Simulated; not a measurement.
Zn3CdSe4 placed in the structure of Al3GaN4 (space group No. 6): a relaxation of cell and atoms in a plane-wave code (r2SCAN+rVV10). The starting cell comes from a relaxation with PBEsol.

input.yaml:
```yaml
crystal:
  lattice:
    - [6.6598545174, 0.0, -0.0019021459]
    - [0.0, 4.0436629193, 0.0]
    - [-0.0064797672, 0.0, 7.0431812569]
  atoms:
    - { symbol: Zn, position: [0.4970099516, 0.5, 0.1682623363] }
    - { symbol: Zn, position: [-0.0001256171, 0.5, 0.8389290098] }
    - { symbol: Zn, position: [-0.0016900889, 0.0, 0.3280011873] }
    - { symbol: Cd, position: [0.4940221755, 0.0, 0.6635796228] }
    - { symbol: Se, position: [0.1015852409, 0.0, 0.6646282737] }
    - { symbol: Se, position: [0.1281616352, 0.5, 0.1679841506] }
    - { symbol: Se, position: [0.6347572668, 0.5, 0.851314356] }
    - { symbol: Se, position: [0.6298784359, 0.0, 0.3173020635] }
kpoints:
  mp_grid: { grid: [4, 6, 4] }
hamiltonian:
  xc: r2scan
  dispersion: rvv10
scf:
  occupations: { method: fermi_dirac, width: 0.03 }
relax:
  f_tol: 0.01
  cell: {}
  max_steps: 120
```

Run as `dft run input.yaml --threads 4 --pin off --max-ram 4608MiB --backend cpu --events-out ev --progress --plain --runs-dir out`. It took 50 s on 4 threads of AMD EPYC 9R45 96-Core Processor (Zen 5) (shared host); peak host memory 1.4 GiB.

The output, standing remarks left out:
```
Pseudopotential: Zn, paw, valence charge 12, recommended cutoff 500 eV (meta_gga)
Pseudopotential: Cd, paw, valence charge 20, recommended cutoff 500 eV (meta_gga)
Pseudopotential: Se, paw, valence charge 16, recommended cutoff 500 eV (meta_gga)
Functional definition: r2SCAN+rVV10
  parameter k0 = 0.174
  parameter k1 = 0.065
  parameter a1 = 4.9479
  exchange = r2scan_x(k0 = k0, k1 = k1, a1 = a1)
  correlation = r2scan_c + rvv10(11.95, 0.0093)
Crystal: 8 atoms, lattice volume = 189.674 Å³
Basis set: ecut = 500 eV, 4815 PW (Γ)
Bands: 72, of which v1, the nominal top of the filled ones, is band 60 counted from 1 (59 counted from 0)
Symmetry: 2 space group operations
Space group: Pm (ITA 6)
k-points: 40 of 96 (time reversal used)
rVV10 density: all electrons in the spheres
preconditioner: auto → Resta (q_TF=auto, 2.528 Å⁻¹)  ε∞=4.7  [insulator: Δε(μ)=1.536 eV  σ=0.030 eV  ℏωp=22.9 eV]
SCF 1 converged in 9 iterations: F = -40153.610149 eV  dr2 = 3.48e-8
relax step 1: F+E_penalty+E_count = -40153.61014867 eV  max|allowed force component| = 4.300e-2 eV/Å  Δτ_max = 0.0000 Å  P = +0.360 GPa  Ω = 189.674 Å³
SCF 2 converged in 6 iterations: F = -40153.611233 eV  dr2 = 1.80e-7
relax step 2: F+E_penalty+E_count = -40153.61123338 eV  max|allowed force component| = 4.062e-2 eV/Å  Δτ_max = 0.0096 Å  P = -0.045 GPa  Ω = 190.800 Å³
SCF 3 converged in 5 iterations: F = -40153.611488 eV  dr2 = 1.00e-7
relax step 3: F+E_penalty+E_count = -40153.61148787 eV  max|allowed force component| = 2.913e-3 eV/Å  Δτ_max = 0.0042 Å  P = -0.002 GPa  Ω = 190.697 Å³
SCF 4 converged in 6 iterations: F = -40153.611665 eV  dr2 = 1.67e-11
relax step 4: F+E_penalty+E_count = -40153.61166523 eV  max|allowed force component| = 2.894e-3 eV/Å  Δτ_max = 0.0000 Å  P = -0.001 GPa  Ω = 190.697 Å³  (SCF on a basis re-selected at this cell)
Free energy (F): -40153.611665 eV
Fermi energy:    7.683049 eV
--- Forces (eV/Å), atoms counted from 1 ---
  atom   1  Zn      0.00094      0.00000    -0.00268
  atom   2  Zn    -0.00289      0.00000    -0.00026
  atom   3  Zn    -0.00230      0.00000    -0.00125
  atom   4  Cd    -0.00256      0.00000    -0.00061
  atom   5  Se      0.00261      0.00000      0.00054
  atom   6  Se    -0.00086      0.00000    -0.00014
  atom   7  Se      0.00267      0.00000      0.00191
  atom   8  Se      0.00240      0.00000      0.00248
--- Stress (GPa, compression-positive) ---
       -0.008337       0.000000       0.001563
        0.000000       0.002630       0.000000
        0.001563       0.000000       0.003708
  P = ⅓ Tr σ = -0.0007 GPa (-0.007 kbar)
--- Relaxed structure (3 steps of the walk, 3 accepted, 1 SCFs on fresh bases) ---
  F+E_penalty+E_count = -40153.61166523 eV   max|allowed force component| = 2.894e-3 eV/Å
  cell:  # Å, volume = 190.6967 Å³
    - [6.676260, 0.000000, -0.002996]
    - [0.000000, 4.047153, 0.000000]
    - [-0.007648, 0.000000, 7.057655]
  atoms:
    - { symbol: Zn, position: [0.497212, 0.500000, 0.168244] }
    - { symbol: Zn, position: [-0.000432, 0.500000, 0.839172] }
    - { symbol: Zn, position: [-0.001693, 0.000000, 0.327797] }
    - { symbol: Cd, position: [0.493512, 0.000000, 0.663409] }
    - { symbol: Se, position: [0.100784, 0.000000, 0.664489] }
    - { symbol: Se, position: [0.128770, 0.500000, 0.167904] }
    - { symbol: Se, position: [0.635060, 0.500000, 0.851880] }
    - { symbol: Se, position: [0.630386, 0.000000, 0.317107] }
```

In 3 steps the volume changed by +0.5 %; between the first SCF and the last, each on a basis chosen for its cell, the energy fell by 0.2 meV an atom. Final cell: the symmetry is Pm (No. 6, monoclinic); a = 6.676 Å, b = 4.047 Å, c = 7.058 Å, β = 90.1° in the conventional setting, 23.84 Å³ an atom. Zn is surrounded by 4 Se at 2.42–2.46 Å; Zn is surrounded by 4 Se at 2.44–2.47 Å; Zn is surrounded by 4 Se at 2.46–2.48 Å; Cd is surrounded by 4 Se at 2.60–2.62 Å; Se is surrounded by 3 Zn at 2.46–2.47 Å and 1 Cd at 2.62 Å; Se is surrounded by 4 Zn at 2.46–2.48 Å; Se is surrounded by 2 Zn at 2.42–2.44 Å and 2 Cd at 2.60 Å; Se is surrounded by 3 Zn at 2.45–2.46 Å and 1 Cd at 2.61 Å.

All values are calculated for a non-magnetic cell, which may be hypothetical.
